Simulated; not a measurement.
Input

```yaml
crystal:
  lattice:
    - [6.2758417478, 0.0, 0.0]
    - [0.0, 6.2758417478, 0.0]
    - [0.0, 0.0, 6.2758417478]
  atoms:
    - { symbol: Pb, position: [0.0, 1.0, 0.0] }
    - { symbol: Pb, position: [0.5, 0.5, 0.5] }
    - { symbol: Pb, position: [0.25, 0.0, 0.5] }
    - { symbol: Pb, position: [0.75, 0.0, 0.5] }
    - { symbol: Pb, position: [0.5, 0.25, 1.0] }
    - { symbol: Pb, position: [0.5, 0.75, 1.0] }
    - { symbol: Pb, position: [1.0, 0.5, 0.25] }
    - { symbol: Pb, position: [1.0, 0.5, 0.75] }
hamiltonian:
  xc: pbesol
  pseudopotentials:
    kind: paw
    paw:
      Pb: "pseudopotentials/Pb.paw"
basis:
  ecutwfc: 420
  fft_grid_basis: typed
kpoints:
  mp_grid: { grid: [6, 6, 6], shift: [0, 0, 0] }
magnetization:
  spin_polarized: false
scf:
  occupations: { method: fermi_dirac, width: 0.1 }
```

and its output:

```
Warning: the record states the generating functional pbe (its physics header spells it `PBE`), which answers neither for hamiltonian.xc's functional nor for the pbesol family's — results may be inconsistent (PPs are generated against a specific XC)
Engine: dft, aarch64-unknown-linux-gnu
Pseudopotentials: kind: paw
Pseudopotential: Pb, paw, valence charge 14, recommended cutoff 420 eV (normal) 
Functional definition: PBEsol
  exchange = pbesol_x
  correlation = pbesol_c
Crystal: 8 atoms, lattice volume = 247.181 Å³
Basis set: ecut = 420 eV, 4801 PW (Γ)
Bands: 64, of which v1, the nominal top of the filled ones, is band 56 counted from 1 (55 counted from 0)
Symmetry: 48 space group operations
Space group: Pm-3n (ITA 223), of the structure as read, at distance tolerance 6.3e-5 Å
k-points: 20 of 216
Non-local potential: Pb, projectors of the file, l = 0: 2, l = 1: 2, l = 2: 2, l = 3: 2
PAW form: soft (Blöchl's): semilocal exchange-correlation on the pseudo side does not see the compensation charge
PAW frozen core: Pb, regenerated for the run's functional, and the local potential with it (the file was generated under x = pbe(κ = 0.804, μ = 0.2195149727645171), c = pbe(β = 0.06672455060314922))
PAW one-centre angular grid: Pb, 590 points (default); XC on 64 Gauss nodes
Initial density: superposition of atomic densities (neutral atoms: chi_scale 0, normalization atom), corrected by the library's trained network
Initial wavefunctions: pseudopotential atomic-orbital guess
Functional: x = pbesol(κ = 0.804, μ = 0.12345679012345678), c = pbesol(β = 0.046)
SCF iter   1: F=—  HF=-94039.056519 eV  |F-HF|=—  |Δ(HF+E_count)|=         —  Δρ=2.18e-3  dr2=1.14e-2  ethr=1.77e-3  ⟨swp⟩=6.9  Hψ=5051  notcnv=0
SCF iter   2: F=—  HF=-94039.059240 eV  |F-HF|=—  |Δ(HF+E_count)|=   2.72e-3  Δρ=1.23e-3  dr2=4.45e-3  ethr=1.02e-5  ⟨swp⟩=2.5  Hψ=2468  notcnv=0
SCF iter   3: F=—  HF=-94039.057743 eV  |F-HF|=—  |Δ(HF+E_count)|=   1.50e-3  Δρ=2.42e-4  dr2=2.13e-4  ethr=3.98e-6  ⟨swp⟩=2.0  Hψ=2407  notcnv=0
SCF iter   4: F=—  HF=-94039.057737 eV  |F-HF|=—  |Δ(HF+E_count)|=   5.44e-6  Δρ=1.10e-4  dr2=4.85e-5  ethr=1.90e-7  ⟨swp⟩=3.0  Hψ=2609  notcnv=0
SCF iter   5: F=—  HF=-94039.057662 eV  |F-HF|=—  |Δ(HF+E_count)|=   7.54e-5  Δρ=1.78e-5  dr2=1.38e-6  ethr=4.33e-8  ⟨swp⟩=3.0  Hψ=2620  notcnv=0
SCF iter   6: F=—  HF=-94039.057662 eV  |F-HF|=—  |Δ(HF+E_count)|=   6.96e-8  Δρ=5.56e-6  dr2=1.00e-7  ethr=1.23e-9  ⟨swp⟩=2.0  Hψ=1525  notcnv=0
SCF iter   7: F=-94039.057662 eV  HF=-94039.057662 eV  |F-HF|=2.12e-9  |Δ(HF+E_count)|=   4.10e-9  Δρ=1.52e-6  dr2=5.13e-9  ethr=8.93e-11  ⟨swp⟩=2.0  Hψ=2483  notcnv=0
SCF 1 converged in 7 iterations: F = -94039.057662 eV  dr2 = 5.13e-9
SCF converged after 7 iterations
Free energy (F): -94039.057662 eV
Harris-Foulkes:  -94039.057662 eV  (|F-HF|=2.12e-9)
Internal energy: -94038.895934 eV  (E = F + TS)
E sigma→0 (E₀):  -94038.976798 eV
Entropy (-TS):   -0.161728 eV (-20.216 meV/atom)
Fermi energy:    10.518782 eV
--- Per-component energies (eV) ---
  E_band       = -338.892267
  E_kinetic    = 2312.570436
  E_local      = -8280.913558  (includes V_loc(G=0)·N_el)
  E_nonlocal   = 2813.142007
  E_hartree    = 3280.255820
  E_xc         = -1752.419048
  E_vxc        = -1062.326885  (∫ρ·V_xc dr)
  E_paw        = -82044.420748  (= ΣΔE_a)
  E_vpaw       = -2681.870514  (= ΣTr[D̂ρ^β])
  E_aug_tail   = 0.000362  (compensation charges beyond the density's cutoff)
  E_ewald      = -10367.608138
  E_core_change = 0.496933  (= ΣΔE_core)
  E_smearing   = -0.161728  (= −TS)
  E_closure    = -0.000000  (closes the sum)
  Σ components = -94039.057662   (vs F -94039.057662, Δ=0.00e0)
```

Command:

```sh
dft run input.yaml --threads 4 --pin off --max-ram 8192MiB --backend cpu --events-out ev --progress --plain --runs-dir out
```

On 4 threads of Arm Neoverse V1 (shared host) this took about 4.7 s of wall time and 18 s of CPU time, with 0.76 GiB at the peak.
